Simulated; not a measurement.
Input

```yaml
crystal:
  lattice:
    - [0.0, 1.9999901589, 1.9999901589]
    - [1.9999901589, 0.0, 1.9999901589]
    - [1.9999901589, 1.9999901589, 0.0]
  atoms:
    - { symbol: Ti, position: [0.0, 0.0, 0.0] }
hamiltonian:
  xc: r2scan
  pseudopotentials:
    kind: paw
    paw:
      Ti: "pseudopotentials/Ti.paw"
basis:
  ecutwfc: 500
  fft_grid_basis: typed
kpoints:
  mp_grid: { grid: [15, 15, 15], shift: [0, 0, 0] }
magnetization:
  spin_polarized: false
scf:
  occupations: { method: fermi_dirac, width: 0.1 }
  lower_state_search: "off"
output:
  stress: true
```

Terminal output

```
Engine: dft, x86_64-unknown-linux-gnu
Pseudopotentials: kind: paw
Pseudopotential: Ti, paw, valence charge 12, recommended cutoff 500 eV (meta_gga) 
Functional definition: r2SCAN
  parameter k0 = 0.174
  parameter k1 = 0.065
  parameter a1 = 4.9479
  exchange = r2scan_x(k0 = k0, k1 = k1, a1 = a1)
  correlation = r2scan_c
Crystal: 1 atoms, lattice volume = 16.000 Å³
Basis set: ecut = 500 eV, 411 PW (Γ), exchange–correlation on 96×96×96 points (64 copies of the dense FFT grid, shifted against one another)
Bands: 10, of which v1, the nominal top of the filled ones, is band 6 counted from 1 (5 counted from 0)
Symmetry: 48 space group operations
Space group: Fm-3m (ITA 225), of the structure as read, at distance tolerance 2.5e-5 Å
k-points: 120 of 3375
Non-local potential: Ti, projectors of the file, l = 0: 3, l = 1: 2, l = 2: 3, l = 3: 1
PAW form: soft (Blöchl's): semilocal exchange-correlation on the pseudo side does not see the compensation charge
PAW frozen core: Ti, regenerated for the run's functional (the file was generated under x = pbe(κ = 0.804, μ = 0.2195149727645171), c = pbe(β = 0.06672455060314922))
PAW one-centre angular grid: Ti, 590 points (default); XC on 160 Gauss nodes
Initial density: superposition of atomic densities (neutral atoms: chi_scale 0, normalization atom), corrected by the library's trained network
Initial wavefunctions: pseudopotential atomic-orbital guess
Functional: x = r2scan, c = r2scan; τ floored in thin density (d = 2e-4 eV/Å³)
SCF iter   1: F=-2504.263557 eV  HF=-2504.250133 eV  |F-HF|=1.34e-2  |Δ(HF+E_count)|=         —  Δρ=1.42e-2  dr2=2.79e-2  dr2_τ=1.08e-2  ethr=1.77e-3  ⟨swp⟩=4.4  Hψ=6506  notcnv=0
SCF iter   2: F=-2504.280514 eV  HF=-2504.280718 eV  |F-HF|=2.04e-4  |Δ(HF+E_count)|=   3.06e-2  Δρ=4.20e-3  dr2=1.56e-3  dr2_τ=6.05e-4  ethr=2.32e-4  ⟨swp⟩=2.7  Hψ=3241  notcnv=0
SCF iter   3: F=-2504.281174 eV  HF=-2504.280764 eV  |F-HF|=4.10e-4  |Δ(HF+E_count)|=   4.62e-5  Δρ=1.78e-3  dr2=1.61e-4  dr2_τ=6.41e-5  ethr=1.30e-5  ⟨swp⟩=2.9  Hψ=1963  notcnv=0
SCF iter   4: F=-2504.281218 eV  HF=-2504.281214 eV  |F-HF|=4.05e-6  |Δ(HF+E_count)|=   4.50e-4  Δρ=1.16e-4  dr2=9.51e-7  dr2_τ=3.59e-7  ethr=1.34e-6  ⟨swp⟩=2.0  Hψ=1919  notcnv=0
iter 5 did not close the SCF: its close was put off for the readings that it lacked (scf_convergence_deferred on its scf_iter line)
SCF iter   5: F=-2504.281218 eV  HF=-2504.281218 eV  |F-HF|=9.31e-8  |Δ(HF+E_count)|=   4.33e-6  Δρ=2.91e-5  dr2=7.47e-8  dr2_τ=8.18e-9  ethr=7.93e-9  ⟨swp⟩=2.2  Hψ=1869  notcnv=0
SCF iter   6: F=-2504.281218 eV  HF=-2504.281218 eV  |F-HF|=7.94e-9  |Δ(HF+E_count)|=   1.07e-7  Δρ=7.23e-6  dr2=5.25e-9  dr2_τ=5.30e-10  ethr=6.22e-10  ⟨swp⟩=2.0  Hψ=4313  notcnv=0
SCF 1 converged in 6 iterations: F = -2504.281218 eV  dr2 = 5.25e-9
SCF converged after 6 iterations
Free energy (F): -2504.281218 eV
Harris-Foulkes:  -2504.281218 eV  (|F-HF|=7.94e-9)
Internal energy: -2504.234413 eV  (E = F + TS)
E sigma→0 (E₀):  -2504.257815 eV
Entropy (-TS):   -0.046805 eV (-46.805 meV/atom)
Fermi energy:    14.603878 eV
--- Per-component energies (eV) ---
  E_band       = -153.182470
  E_kinetic    = 274.892240
  E_local      = -764.598940  (includes V_loc(G=0)·N_el)
  E_nonlocal   = 7.631298
  E_hartree    = 317.134463
  E_xc         = -93.494855
  E_vxc        = -133.745580  (∫ρ·V_xc dr)
  E_paw        = -1057.172406  (= ΣΔE_a)
  E_vpaw       = -180.853390  (= ΣTr[D̂ρ^β])
  E_aug_tail   = 0.000084  (compensation charges beyond the density's cutoff)
  E_vtau       = 9.225113  (kinetic-family band-sum trace: ∫τ·v_τ [+ j·A + Jᵃ·Aᵃ] dr)
  E_ewald      = -1188.372839
  E_core_change = -0.253457  (= ΣΔE_core)
  E_smearing   = -0.046805  (= −TS)
  E_closure    = 0.000000  (closes the sum)
  Σ components = -2504.281218   (vs F -2504.281218, Δ=0.00e0)
--- Stress (GPa, compression-positive) ---
       10.592712       0.000000       0.000000
        0.000000      10.592712       0.000000
        0.000000       0.000000      10.592712
  P = ⅓ Tr σ = 10.5927 GPa (105.927 kbar)
```

Launched by

```sh
dft run input.yaml --threads 1 --pin off --max-ram 3584MiB --backend cpu --events-out ev --progress --plain --runs-dir out
```

On 1 thread of Intel(R) Xeon(R) Platinum 8259CL CPU @ 2.50GHz (Skylake/Cascade Lake) (shared host) this took about 5.2 s of wall time and 5.1 s of CPU time.
